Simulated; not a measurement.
Input

```yaml
crystal:
  lattice:
    - [0.0, 1.9737080107, 1.9737080107]
    - [1.9737080107, 0.0, 1.9737080107]
    - [1.9737080107, 1.9737080107, 0.0]
  atoms:
    - { symbol: Pd, position: [0.0, 0.0, 0.0], spin: 0.288 }
hamiltonian:
  xc: pbe
  pseudopotentials:
    kind: paw
    paw:
      Pd: "pseudopotentials/Pd.paw"
basis:
  ecutwfc: 420
  fft_grid_basis: typed
kpoints:
  mp_grid: { grid: [14, 14, 14], shift: [0, 0, 0] }
magnetization:
  spin_polarized: true
scf:
  occupations: { method: gaussian, width: 0.01 }
  lower_state_search: "off"
output:
  stress: true
```

and its output:

```
Engine: dft, x86_64-unknown-linux-gnu
Pseudopotentials: kind: paw
Pseudopotential: Pd, paw, valence charge 18, recommended cutoff 420 eV (normal) 
Functional definition: PBE
  parameter kappa = 0.804
  parameter beta = 0.06672455060314922
  exchange = pbe_x(kappa = kappa, mu = beta*pi^2/3)
  correlation = pbe_c(beta = beta)
Crystal: 1 atoms, lattice volume = 15.377 Å³
Basis set: ecut = 420 eV, 307 PW (Γ)
Bands: 14, of which v1, the nominal top of the filled ones, is band 9 counted from 1 (8 counted from 0)
Symmetry: 48 space group operations
Space group: Fm-3m (ITA 225), of the structure as read, at distance tolerance 2.5e-5 Å
Magnetic group: BNS 225.116 (UNI 1618), of the structure as read, at distance tolerance 2.5e-5 Å
k-points: 104 of 2744
Non-local potential: Pd, projectors of the file, l = 0: 2, l = 1: 2, l = 2: 2, l = 3: 1
PAW form: soft (Blöchl's): semilocal exchange-correlation on the pseudo side does not see the compensation charge
PAW one-centre angular grid: Pd, 590 points (default); XC on 64 Gauss nodes
Initial density: superposition of atomic densities (chi_scale 0.1, normalization cell)
Starting moments: Σ|m| = 0.288 μB on 1 of 1 site
Initial wavefunctions: pseudopotential atomic-orbital guess
Functional: x = pbe(κ = 0.804, μ = 0.2195149727645171), c = pbe(β = 0.06672455060314922)
SCF iter   1: F=—  HF=-6973.790422 eV  |F-HF|=—  |Δ(HF+E_count)|=         —  Δρ=7.93e-2 (↑7.93e-2 ↓7.41e-2)  dr2=3.66e0  dr2_m=3.29e-3  M=0.226 μB ∫|m|=0.232 μB  β_m=0.30  ethr=3.10e-3  ⟨swp⟩=5.8  Hψ=15616  notcnv=0
SCF iter   2: F=—  HF=-6973.148243 eV  |F-HF|=—  |Δ(HF+E_count)|=   6.42e-1  Δρ=4.56e-2 (↑4.39e-2 ↓4.56e-2)  dr2=1.25e0  dr2_m=6.30e-4  M=0.263 μB ∫|m|=0.269 μB  β_m=1.00  ethr=3.10e-3  ⟨swp⟩=2.5  Hψ=6080  notcnv=0  defer=144
SCF iter   3: F=—  HF=-6972.838839 eV  |F-HF|=—  |Δ(HF+E_count)|=   3.09e-1  Δρ=1.41e-2 (↑1.41e-2 ↓1.30e-2)  dr2=4.13e-2  dr2_m=9.58e-4  M=0.297 μB ∫|m|=0.303 μB  β_m=1.00  ethr=3.10e-3  ⟨swp⟩=2.0  Hψ=4706  notcnv=0  defer=143
SCF iter   4: F=—  HF=-6972.844029 eV  |F-HF|=—  |Δ(HF+E_count)|=   5.19e-3  Δρ=6.27e-3 (↑1.99e-3 ↓6.27e-3)  dr2=8.40e-3  dr2_m=1.17e-3  M=0.342 μB ∫|m|=0.345 μB  β_m=1.00  ethr=2.30e-4  ⟨swp⟩=2.0  Hψ=7120  notcnv=0  defer=153
SCF iter   5: F=—  HF=-6972.842225 eV  |F-HF|=—  |Δ(HF+E_count)|=   1.80e-3  Δρ=2.09e-3 (↑2.09e-3 ↓1.67e-3)  dr2=1.02e-4  dr2_m=3.88e-4  M=0.363 μB ∫|m|=0.368 μB  β_m=1.00  ethr=4.67e-5  ⟨swp⟩=2.1  Hψ=4544  notcnv=0  defer=153
SCF iter   6: F=—  HF=-6972.843094 eV  |F-HF|=—  |Δ(HF+E_count)|=   8.69e-4  Δρ=1.23e-3 (↑1.23e-3 ↓1.10e-3)  dr2=2.50e-6  dr2_m=1.90e-4  M=0.377 μB ∫|m|=0.383 μB  β_m=1.00  ethr=5.68e-7  ⟨swp⟩=2.0  Hψ=5494  notcnv=0  defer=153
SCF iter   7: F=—  HF=-6972.843455 eV  |F-HF|=—  |Δ(HF+E_count)|=   3.61e-4  Δρ=1.45e-3 (↑1.45e-3 ↓1.39e-3)  dr2=1.45e-6  dr2_m=2.83e-4  M=0.395 μB ∫|m|=0.402 μB  β_m=1.00  ethr=1.39e-8  ⟨swp⟩=2.0  Hψ=4647  notcnv=0  defer=153
SCF iter   8: F=—  HF=-6972.843848 eV  |F-HF|=—  |Δ(HF+E_count)|=   3.94e-4  Δρ=2.48e-3 (↑2.48e-3 ↓2.31e-3)  dr2=8.01e-6  dr2_m=7.99e-4  M=0.426 μB ∫|m|=0.434 μB  β_m=1.00  ethr=8.05e-9  ⟨swp⟩=2.0  Hψ=4646  notcnv=0  defer=153
SCF iter   9: F=—  HF=-6972.844241 eV  |F-HF|=—  |Δ(HF+E_count)|=   3.93e-4  Δρ=1.50e-3 (↑1.50e-3 ↓1.38e-3)  dr2=2.23e-6  dr2_m=2.90e-4  M=0.444 μB ∫|m|=0.452 μB  β_m=1.00  ethr=8.05e-9  ⟨swp⟩=2.7  Hψ=4902  notcnv=0  defer=153
SCF iter  10: F=—  HF=-6972.844663 eV  |F-HF|=—  |Δ(HF+E_count)|=   4.21e-4  Δρ=9.68e-4 (↑9.68e-4 ↓8.63e-4)  dr2=1.42e-6  dr2_m=1.16e-4  M=0.454 μB ∫|m|=0.464 μB  β_m=0.30  ethr=8.05e-9  ⟨swp⟩=2.0  Hψ=4645  notcnv=0  defer=153
Mixer restart at iter 10: flushing history
spin-set hold released at iteration 10 (site moments contracting): the magnetisation degrees of freedom join the quasi-Newton model from the next iteration; the mixer history was flushed
SCF iter  11: F=—  HF=-6972.845113 eV  |F-HF|=—  |Δ(HF+E_count)|=   4.51e-4  Δρ=7.77e-4 (↑7.77e-4 ↓7.38e-4)  dr2=3.60e-7  dr2_m=8.04e-5  M=0.454 μB ∫|m|=0.465 μB  β_m=0.65  ethr=7.88e-9  ⟨swp⟩=2.0  Hψ=4645  notcnv=0  defer=153
SCF iter  12: F=—  HF=-6972.845592 eV  |F-HF|=—  |Δ(HF+E_count)|=   4.79e-4  Δρ=1.61e-4 (↑1.61e-4 ↓1.03e-4)  dr2=1.07e-6  dr2_m=2.16e-6  M=0.454 μB ∫|m|=0.468 μB  β_m=0.77  ethr=5.56e-10  ⟨swp⟩=5.0  Hψ=10289  notcnv=0
SCF iter  13: F=—  HF=-6972.845596 eV  |F-HF|=—  |Δ(HF+E_count)|=   3.69e-6  Δρ=1.29e-4 (↑4.63e-5 ↓1.29e-4)  dr2=4.11e-6  dr2_m=2.66e-7  M=0.454 μB ∫|m|=0.469 μB  β_m=0.60  ethr=2.00e-9  ⟨swp⟩=2.0  Hψ=4893  notcnv=0  defer=153
iter 14 did not close the SCF: its close was put off for a magnetic moment that had not settled (scf_convergence_deferred on its scf_iter line)
SCF iter  14: F=-6972.845595 eV  HF=-6972.845595 eV  |F-HF|=5.02e-8  |Δ(HF+E_count)|=   1.05e-6  Δρ=2.65e-5 (↑2.65e-5 ↓2.10e-5)  dr2=4.50e-9  dr2_m=7.95e-8  M=0.454 μB ∫|m|=0.469 μB  β_m=0.77  ethr=5.56e-10  ⟨swp⟩=2.3  Hψ=10331  notcnv=0
iter 15 did not close the SCF: its close was put off for a magnetic moment that had not settled (scf_convergence_deferred on its scf_iter line)
SCF iter  15: F=-6972.845595 eV  HF=-6972.845595 eV  |F-HF|=1.40e-9  |Δ(HF+E_count)|=   7.57e-8  Δρ=3.75e-6 (↑2.93e-6 ↓3.75e-6)  dr2=1.53e-10  dr2_m=1.39e-9  M=0.454 μB ∫|m|=0.469 μB  β_m=0.89  ethr=2.50e-11  ⟨swp⟩=1.6  Hψ=8679  notcnv=0
SCF iter  16: F=-6972.845595 eV  HF=-6972.845595 eV  |F-HF|=2.36e-11  |Δ(HF+E_count)|=   1.68e-9  Δρ=7.37e-7 (↑7.37e-7 ↓6.59e-7)  dr2=6.64e-13  dr2_m=6.85e-11  M=0.454 μB ∫|m|=0.469 μB  ethr=1.00e-12  ⟨swp⟩=1.0  Hψ=8180  notcnv=0
SCF 1 converged in 16 iterations: F = -6972.845595 eV  dr2 = 6.64e-13
SCF converged after 16 iterations
Magnetization: 0.4543 μB (9.2272 up, 8.7728 down)
Absolute magnetization: 0.4689 μB (∫|ρ↑−ρ↓|, with the PAW one-centre terms)
Spin contamination: 0.0010 ħ² per cell (⟨S²⟩ above its minimum at these occupations)
Per-site moments (μB) at R_I (Å): [(0.45934900746415774, 1.1513884127197491)]
Free energy (F): -6972.845595 eV
Harris-Foulkes:  -6972.845595 eV  (|F-HF|=2.36e-11)
Internal energy: -6972.845437 eV  (E = F + TS)
E sigma→0 (E₀):  -6972.845516 eV
Entropy (-TS):   -0.000158 eV (-0.158 meV/atom)
Fermi energy:    18.775247 eV
--- Per-component energies (eV) ---
  E_band       = -153.401651
  E_kinetic    = 513.038948
  E_local      = -1807.029784  (includes V_loc(G=0)·N_el)
  E_nonlocal   = 217.233173
  E_hartree    = 732.024472
  E_xc         = -168.452136
  E_vxc        = -211.319267  (∫ρ·V_xc dr)
  E_paw        = -3750.216247  (= ΣΔE_a)
  E_vpaw       = -329.373908  (= ΣTr[D̂ρ^β])
  E_aug_tail   = 0.000205  (compensation charges beyond the density's cutoff)
  E_ewald      = -2709.444069
  E_smearing   = -0.000158  (= −TS)
  E_closure    = 0.000000  (closes the sum)
  Σ components = -6972.845595   (vs F -6972.845595, Δ=0.00e0)
--- Stress (GPa, compression-positive) ---
       -0.035101       0.000000       0.000000
       -0.000000      -0.035101      -0.000000
       -0.000000       0.000000      -0.035101
  P = ⅓ Tr σ = -0.0351 GPa (-0.351 kbar)
```

Command:

```sh
dft run input.yaml --threads 1 --pin off --max-ram 3584MiB --backend cpu --events-out ev --progress --plain --runs-dir out
```

On 1 thread of Intel(R) Xeon(R) Platinum 8259CL CPU @ 2.50GHz (Skylake/Cascade Lake) (shared host) this took about 6.7 s of wall time and 6.6 s of CPU time.
